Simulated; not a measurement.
Molecular dynamics on a 2×2×1 supercell (16 atoms) of LaYN₂ (ordering on rocksalt), relaxed with r2SCAN. Forces come from r2SCAN in a PAW code: Langevin thermostat and barostat (NPT), 800 K, steps of 1 fs. Computed, non-magnetic; the trajectory is short and the cell small, so nothing here is a converged average. The structure comes from a prototype and may be hypothetical.

```yaml
crystal:
  lattice:
    - [7.2406660101, 0.0, 0.0]
    - [0.0, 7.2406660101, 0.0]
    - [0.0, 0.0, 5.1160201291]
  atoms:
    - { symbol: "Y", position: [0.0, 0.0, 0.0] }
    - { symbol: "N", position: [0.0, 0.0, 0.5] }
    - { symbol: La, position: [0.25, 0.25, 0.5] }
    - { symbol: "N", position: [0.25, 0.25, 0.0] }
    - { symbol: "Y", position: [0.0, 0.5, 0.0] }
    - { symbol: "N", position: [0.0, 0.5, 0.5] }
    - { symbol: La, position: [0.25, 0.75, 0.5] }
    - { symbol: "N", position: [0.25, 0.75, 0.0] }
    - { symbol: "Y", position: [0.5, 0.0, 0.0] }
    - { symbol: "N", position: [0.5, 0.0, 0.5] }
    - { symbol: La, position: [0.75, 0.25, 0.5] }
    - { symbol: "N", position: [0.75, 0.25, 0.0] }
    - { symbol: "Y", position: [0.5, 0.5, 0.0] }
    - { symbol: "N", position: [0.5, 0.5, 0.5] }
    - { symbol: La, position: [0.75, 0.75, 0.5] }
    - { symbol: "N", position: [0.75, 0.75, 0.0] }
kpoints:
  mp_grid: { grid: [2, 2, 4] }
hamiltonian:
  xc: r2scan
scf:
  occupations: { method: fermi_dirac, width: 0.069 }
md:
  ensemble: npt_langevin
  temperature: 800
  timestep: 1.0
  n_steps: 20
  initial_velocities: maxwell_boltzmann
  seed: 3704
```

Run as `dft run input.yaml --threads 4 --pin off --max-ram 3686MiB --backend cpu --events-out ev --progress --plain --runs-dir out`. It took 2.3 min on 4 threads of Intel(R) Xeon(R) 6975P-C (Granite Rapids) (shared host), load about 0.4 per core; peak host memory 1.5 GiB.

```
step  t (fs)  T (K)  free energy F from step 0 (meV/atom)  kinetic energy (meV/atom)  pressure (GPa)  volume (Å³/atom)  largest force (eV/Å)
   0       0    750                                   0.0                       96.9            0.47             16.76                  0.00
   1       1    792                                   0.3                      102.3            0.50             16.76                  0.15
   2       2    812                                   1.1                      105.0            0.52             16.77                  0.30
   3       3    754                                   2.4                       97.4            0.48             16.77                  0.44
   4       4    686                                   4.1                       88.6            0.45             16.77                  0.55
   5       5    679                                   6.2                       87.8            0.51             16.77                  0.66
   6       6    717                                   8.7                       92.7            0.63             16.77                  0.78
   7       7    710                                  11.7                       91.7            0.73             16.76                  0.89
   8       8    676                                  14.8                       87.4            0.80             16.76                  0.98
   9       9    671                                  17.9                       86.8            0.89             16.76                  1.07
  10      10    691                                  21.2                       89.3            1.01             16.76                  1.17
  11      11    697                                  24.5                       90.2            1.11             16.76                  1.26
  12      12    724                                  27.6                       93.6            1.25             16.75                  1.33
  13      13    737                                  30.6                       95.2            1.40             16.75                  1.38
  14      14    676                                  33.5                       87.4            1.54             16.74                  1.43
  15      15    666                                  36.5                       86.1            1.74             16.73                  1.50
  16      16    634                                  39.5                       81.9            1.91             16.72                  1.58
  17      17    599                                  42.2                       77.4            2.04             16.71                  1.65
  18      18    651                                  44.6                       84.2            2.22             16.71                  1.71
  19      19    638                                  47.0                       82.4            2.34             16.70                  1.76
  20      20    627                                  49.1                       81.1            2.41             16.70                  1.80
```

The temperature starts at 750 K, is lowest at step 17 (599 K, 17 fs) and ends at 627 K. The thermostat hasn't had time to restore it.

Positions (Å) and forces (eV/Å) at step 20:
```
cell (Å): 7.232 0.000 0.000; 0.000 7.232 0.000; 0.000 0.000 5.110
Y    0.016  -0.065  -0.003     0.160   0.529   0.158
N    0.103   0.069   2.577    -1.062  -0.027  -0.045
La   1.804   1.806   2.598     0.418   0.273  -0.234
N    1.763   1.900   0.110    -0.118  -0.305  -0.540
Y   -0.040   3.640  -0.110     1.126  -0.141   0.767
N    0.011   3.823   2.691    -0.177  -1.425   0.164
La   1.767   5.464   2.562     0.373  -0.374   0.041
N    1.525   5.389   0.060     0.980   0.569  -0.504
Y    3.686  -0.039   0.067     0.178   0.936  -0.280
N    3.720  -0.023   2.535    -0.105   0.495  -0.005
La   5.442   1.807   2.516     0.000  -0.567   0.120
N    5.378   1.801  -0.141    -0.521   0.188   0.710
Y    3.667   3.694   0.050    -1.222  -1.298   0.209
N    3.484   3.651   2.415     1.123   0.111  -0.058
La   5.429   5.328   2.532    -0.341   0.938   0.599
N    5.426   5.439   0.160    -0.813   0.098  -1.101
```
